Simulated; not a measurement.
input.yaml (unnamed code)

```yaml
crystal:
  lattice:
    - [2.557617574, 0.0, 0.0]
    - [0.0, 2.557617574, 0.0]
    - [0.0, 0.0, 2.557617574]
  atoms:
    - { symbol: Os, position: [0.0, 0.0, 0.0] }
hamiltonian:
  xc: hse06
  pseudopotentials:
    kind: paw
    paw:
      Os: "pseudopotentials/Os.paw"
basis:
  ecutwfc: 420
  fft_grid_basis: typed
kpoints:
  mp_grid: { grid: [6, 6, 6], shift: [0, 0, 0] }
magnetization:
  spin_polarized: false
scf:
  occupations: { method: fermi_dirac, width: 0.1 }
```

Terminal output

```
Engine: dft, x86_64-unknown-linux-gnu
Pseudopotentials: kind: paw
Pseudopotential: Os, paw, valence charge 16, recommended cutoff 420 eV (normal) 
Functional definition: HSE06
  parameter a = 0.25
  parameter omega = 0.11/bohr
  exchange = pbe_x - a*pbe_x_sr(omega) + a*exact_x_sr(omega)
  correlation = pbe_c
Crystal: 1 atoms, lattice volume = 16.730 Å³
Basis set: ecut = 420 eV, 341 PW (Γ)
Bands: 12, of which v1, the nominal top of the filled ones, is band 8 counted from 1 (7 counted from 0)
Symmetry: 48 space group operations
Space group: Pm-3m (ITA 221), of the structure as read, at distance tolerance 2.6e-5 Å
k-points: 20 of 216
Non-local potential: Os, projectors of the file, l = 0: 3, l = 1: 2, l = 2: 2, l = 3: 1
PAW form: soft (Blöchl's): semilocal exchange-correlation on the pseudo side does not see the compensation charge
PAW frozen core: Os, regenerated for the run's functional, and the local potential with it (the file was generated under x = pbe(κ = 0.804, μ = 0.2195149727645171), c = pbe(β = 0.06672455060314922))
PAW one-centre angular grid: Os, 590 points (default); XC on 64 Gauss nodes
Initial density: superposition of atomic densities (neutral atoms: chi_scale 0, normalization atom), corrected by the library's trained network
Initial wavefunctions: pseudopotential atomic-orbital guess
Functional: x = pbe(κ = 0.804, μ = 0.2195149727645171), c = pbe(β = 0.06672455060314922), warm-up for x = pbe(κ = 0.804, μ = 0.2195149727645171) + 0.25 (exact − pbe) at short range (hse, ω = 0.20786987370883472 Å⁻¹), c = pbe(β = 0.06672455060314922); HSE06 as pw.x's `hse` composes it (authors' and Libxc's form: `xc: wpbeh`)
SCF iter   1: F=—  HF=-11382.809890 eV  |F-HF|=—  |Δ(HF+E_count)|=         —  Δρ=1.16e-2  dr2=9.31e-3  ethr=1.77e-3  ⟨swp⟩=7.1  Hψ=975  notcnv=0
SCF iter   2: F=—  HF=-11382.808746 eV  |F-HF|=—  |Δ(HF+E_count)|=   1.14e-3  Δρ=6.54e-3  dr2=3.10e-3  ethr=5.82e-5  ⟨swp⟩=2.1  Hψ=416  notcnv=0
iter 3 solved again at ethr=2.35e-7 eV; its pass at ethr=1.94e-5 eV (dr2=3.76e-5 eV) is discarded
SCF iter   3: F=—  HF=-11382.808421 eV  |F-HF|=—  |Δ(HF+E_count)|=   3.25e-4  Δρ=4.52e-4  dr2=3.60e-5  ethr=2.35e-7  ⟨swp⟩=3.0  Hψ=907  notcnv=0
SCF iter   4: F=—  HF=-11382.808422 eV  |F-HF|=—  |Δ(HF+E_count)|=   7.99e-7  Δρ=1.95e-4  dr2=5.74e-6  ethr=2.25e-7  ⟨swp⟩=3.0  Hψ=501  notcnv=0
SCF iter   5: F=—  HF=-11382.808420 eV  |F-HF|=—  |Δ(HF+E_count)|=   1.87e-6  Δρ=1.78e-5  dr2=2.69e-8  ethr=3.59e-8  ⟨swp⟩=3.0  Hψ=483  notcnv=0
SCF iter   6: F=—  HF=-11382.808420 eV  |F-HF|=—  |Δ(HF+E_count)|=   1.25e-8  Δρ=3.72e-6  dr2=1.72e-9  ethr=1.68e-10  ⟨swp⟩=3.0  Hψ=477  notcnv=0
SCF iter   7: F=-11382.808420 eV  HF=-11382.808420 eV  |F-HF|=1.82e-12  |Δ(HF+E_count)|=  2.18e-11  Δρ=1.40e-7  dr2=1.71e-12  ethr=1.07e-11  ⟨swp⟩=3.0  Hψ=492  notcnv=0
SCF 1 converged in 7 iterations: F = -11382.808420 eV  dr2 = 1.71e-12
Initial density: handed on by an earlier stage of this run
Initial wavefunctions: those handed on with the density
Functional: x = pbe(κ = 0.804, μ = 0.2195149727645171) + 0.25 (exact − pbe) at short range (hse, ω = 0.20786987370883472 Å⁻¹), c = pbe(β = 0.06672455060314922); HSE06 as pw.x's `hse` composes it (authors' and Libxc's form: `xc: wpbeh`)
Exchange kernel: α = 0.2500, screened, ω = 0.2079 Å⁻¹, Wigner–Seitz truncation, v(0) = 1030.5281 eV·Å³, q-mesh 6×6×6, nearest image of the exchange supercell L = 15.35 Å, pair-density grid 12×12×12, without the augmentation charges, whose exchange is taken in its separable form by FFT convolution over the k-point mesh (sized by the pseudopotential files, 18×18×18 at the most), smooth part of the exact exchange by density-matrix convolution
Frozen-core exchange: fock
iter 1 solved again at ethr=1.56e-5 eV; its pass at ethr=1.00e-1 eV (dr2=2.49e-3 eV) is discarded
SCF iter   1: F=—  HF=-11383.783645 eV  |F-HF|=—  |Δ(HF+E_count)|=         —  Δρ=4.90e-3  dr2=3.05e-3  ethr=1.56e-5  ⟨swp⟩=3.5  Hψ=1059  notcnv=0
SCF iter   2: F=—  HF=-11383.782427 eV  |F-HF|=—  |Δ(HF+E_count)|=   1.22e-3  Δρ=1.49e-3  dr2=1.96e-4  ethr=1.56e-5  ⟨swp⟩=3.0  Hψ=524  notcnv=0
SCF iter   3: F=—  HF=-11383.783268 eV  |F-HF|=—  |Δ(HF+E_count)|=   8.41e-4  Δρ=8.52e-4  dr2=3.37e-5  ethr=6.39e-7  ⟨swp⟩=3.0  Hψ=516  notcnv=0
SCF iter   4: F=—  HF=-11383.783257 eV  |F-HF|=—  |Δ(HF+E_count)|=   1.14e-5  Δρ=3.56e-4  dr2=6.95e-6  ethr=1.92e-7  ⟨swp⟩=2.0  Hψ=417  notcnv=0
SCF iter   5: F=-11383.783267 eV  HF=-11383.783267 eV  |F-HF|=2.18e-8  |Δ(HF+E_count)|=   1.09e-5  Δρ=3.76e-5  dr2=3.35e-7  ethr=3.11e-8  ⟨swp⟩=3.0  Hψ=503  notcnv=0
SCF 2 stopped early in 5 iterations: F = -11383.783267 eV  dr2 = 3.35e-7
hybrid outer 1: dexx = +1.026e-3 eV, tail = 3.11e-6 eV
Exchange kernel: α = 0.2500, screened, ω = 0.2079 Å⁻¹, Wigner–Seitz truncation, v(0) = 1030.5281 eV·Å³, q-mesh 6×6×6, nearest image of the exchange supercell L = 15.35 Å, pair-density grid 12×12×12, without the augmentation charges, whose exchange is taken in its separable form by FFT convolution over the k-point mesh (sized by the pseudopotential files, 18×18×18 at the most), smooth part of the exact exchange by density-matrix convolution
Frozen-core exchange: fock
SCF iter   1: F=—  HF=-11383.783284 eV  |F-HF|=—  |Δ(HF+E_count)|=         —  Δρ=5.41e-5  dr2=9.84e-8  ethr=9.73e-8  ⟨swp⟩=3.8  Hψ=593  notcnv=0
SCF iter   2: F=-11383.783284 eV  HF=-11383.783284 eV  |F-HF|=3.39e-9  |Δ(HF+E_count)|=   3.56e-8  Δρ=1.81e-5  dr2=1.70e-8  ethr=5.70e-10  ⟨swp⟩=2.5  Hψ=425  notcnv=0
SCF 3 converged in 2 iterations: F = -11383.783284 eV  dr2 = 1.70e-8
hybrid outer 2: dexx = +6.581e-8 eV, tail = 3.79e-8 eV, Δε = 9.07e-4 eV (about 9.74e-5 eV left of the loop's levels)
hybrid SCF converged: 2 outer / 7 inner (+7 warm-up), last move |dexx| = 6.58e-8 eV, tail = 3.79e-8 eV
Stability not checked: this state was not tested for a lower state beside it, because the functional holds exact exchange (a hybrid, or Hartree-Fock), whose exchange loop this test does not read (fock_operator; see scf.lower_state_search)
Free energy (F): -11383.783284 eV
Frozen-core exchange: fock
Harris-Foulkes:  -11383.783284 eV  (|F-HF|=3.39e-9)
Internal energy: -11383.725329 eV  (E = F + TS)
E sigma→0 (E₀):  -11383.754307 eV
Entropy (-TS):   -0.057955 eV (-57.955 meV/atom)
Fermi energy:    20.977463 eV
--- Per-component energies (eV) ---
  E_band       = -171.756589
  E_kinetic    = 561.429350
  E_local      = -1033.278370  (includes V_loc(G=0)·N_el)
  E_nonlocal   = 0.089597
  E_hartree    = 412.761349
  E_xc         = -211.157596
  E_vxc        = -223.320992  (∫ρ·V_xc dr)
  E_exx        = -50.435800  (= α·E_x^exact, valence–valence)
  E_paw        = -9016.045036  (= ΣΔE_a)
  E_vpaw       = -201.327704  (= ΣTr[D̂ρ^β])
  E_aug_tail   = -0.000072  (compensation charges beyond the density's cutoff)
  E_ewald      = -2044.706767
  E_core_change = -2.381984  (= ΣΔE_core)
  E_smearing   = -0.057955  (= −TS)
  E_closure    = 0.000000  (closes the sum)
  Σ components = -11383.783284   (vs F -11383.783284, Δ=0.00e0)
--- Band table (eV; the first three rows and the last of 20) ---
  k-point 0: bands = ["-69.8135", "-27.3293", "-27.3293", "-27.3293", "10.3292", "13.8721", "13.8721", "23.5240", "23.5240", "23.5240", "36.9672"]
  k-point 1: bands = ["-69.7928", "-27.6327", "-27.3024", "-27.3024", "11.2419", "14.0953", "14.9408", "22.2993", "22.2993", "23.6293", "33.3725"]
  k-point 2: bands = ["-69.7509", "-28.2132", "-27.2465", "-27.2465", "12.9141", "14.5708", "17.7903", "20.3436", "20.3436", "23.8393", "29.6000"]
  k-point 19: bands = ["-69.5653", "-28.1865", "-28.1865", "-28.1865", "14.6887", "14.6887", "14.6887", "26.3498", "26.3498", "29.6652", "32.8573"]
  guard bands above this table: 1 of the run's 12 bands, where the rule asks 2: the bands that hold charge and the lowest empty level above them stay in the table. The solve was not asked for them (output.publish_guard_bands: true or output.eigenvalues: true publishes all)
```

Command:

```sh
dft run input.yaml --threads 4 --pin off --max-ram 8192MiB --backend cpu --events-out ev --progress --plain --runs-dir out
```

On 4 threads of Intel(R) Xeon(R) Platinum 8259CL CPU @ 2.50GHz (Skylake/Cascade Lake) (shared host) this took about 4.6 s of wall time and 11 s of CPU time, with 0.67 GiB at the peak.
